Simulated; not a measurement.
CaAl₂Ge₂: input and output

The input, for the program (plane waves, PAW):

```yaml
crystal:
  lattice:
    - [4.253926, 0.0, 0.0]
    - [-2.126963, 3.684011, 0.0]
    - [0.0, 0.0, 6.776944]
  atoms:
    - { symbol: Ca, position: [0.0, 0.0, 0.0] }
    - { symbol: Ge, position: [0.3333, 0.6667, 0.2573] }
    - { symbol: Ge, position: [0.6667, 0.3333, 0.7427] }
    - { symbol: Al, position: [0.3333, 0.6667, 0.642] }
    - { symbol: Al, position: [0.6667, 0.3333, 0.358] }
  symmetry: { tolerance: 0.0003 }
kpoints:
  mp_grid: { grid: [7, 7, 4], shift: [0, 0, 0] }
  band_path:
    path:
      - [0.0, 0.0, 0.0]
      - [0.5, 2.0e-07, 0.0]
      - [0.33333333, 0.33333354, 0.0]
      - [0.0, 0.0, 0.0]
      - [0.0, 0.0, 0.5]
      - [0.5, 2.0e-07, 0.5]
      - [0.33333333, 0.33333354, 0.5]
      - [0.0, 0.0, 0.5]
      - [0.5, 2.0e-07, 0.5]
      - [0.5, 2.0e-07, 0.0]
      - [0.33333333, 0.33333354, 0.5]
    npoints: 6
magnetization:
  spin_polarized: false
scf:
  occupations: { method: gaussian, width: 0.0143 }
  lower_state_search: "off"
  max_iter: 200
hamiltonian:
  pseudopotentials: { kind: paw }
  xc: pbe
basis:
  ecutwfc: 420
  fft_grid_basis: typed
output:
  forces: true
  stress: true
  eigenvalues: true
  bader: true
  populations: true
  elf: true
  write_potential: true
  volumetric_format: npy
  dos:
    e_range: [-12, 8]
    de: 0.05
    projected: { site_lists: { Al: [Al], Ca: [Ca], Ge: [Ge] } }
checkpoint:
  read: saved_state
```

The run starts from an earlier solution of this cell. 

Excerpt of what it printed:

```
Free energy (F): -11483.7065 eV
Harris-Foulkes:  -11483.7065 eV  (|F-HF|=3.75e-8)
Internal energy: -11483.7063 eV  (E = F + TS)
E sigma→0 (E₀):  -11483.7064 eV
Entropy (-TS):   -0.0002 eV (-0.045 meV/atom)
Fermi energy:    7.9471 eV
--- Per-component energies (eV) ---
  E_band       = -407.2457
  E_kinetic    = 548.8939
  E_local      = -5997.3256  (includes V_loc(G=0)·N_el)
  E_nonlocal   = 920.8005
  E_hartree    = 2589.2163
  E_xc         = -369.1450
  E_vxc        = -360.1663  (∫ρ·V_xc dr)
  E_paw        = -5832.5943  (= ΣΔE_a)
  E_vpaw       = -697.8803  (= ΣTr[D̂ρ^β])
  E_aug_tail   = 0.0006  (compensation charges beyond the density's cutoff)
  E_ewald      = -3343.5527
  E_smearing   = -0.0002  (= −TS)
--- Forces (eV/Å), atoms counted from 1 ---
  atom   1  Ca     0.0000     0.0000     0.0000
  atom   2  Ge     0.0000     0.0000    -0.0993
  atom   3  Ge     0.0000     0.0000     0.0993
  atom   4  Al     0.0000     0.0000    -0.1609
  atom   5  Al     0.0000     0.0000     0.1609
--- Stress (GPa, compression-positive) ---
        0.2142       0.0000       0.0000
        0.0000       0.2142       0.0000
        0.0000       0.0000       4.1755
  P = ⅓ Tr σ = 1.5346 GPa (15.346 kbar)
--- Bader charges: 5 sites ---
  site symbol  charge [e]  shift [e]
     0     Ca      1.3180     0.0000
     1     Ge     -2.2614     0.0025
     2     Ge     -2.2614     0.0025
     3     Al      1.6024     0.0025
     4     Al      1.6025     0.0025
```

Total energies depend on the potentials used, so only differences within one code and one set of settings carry meaning.

Origin: a known structure type with other elements, at an estimated volume, so it need not be a known compound.

Time and hardware: the run behind this (5 atoms in its input) took 45 s of wall time on one thread (processor not recorded). The program was a development build.
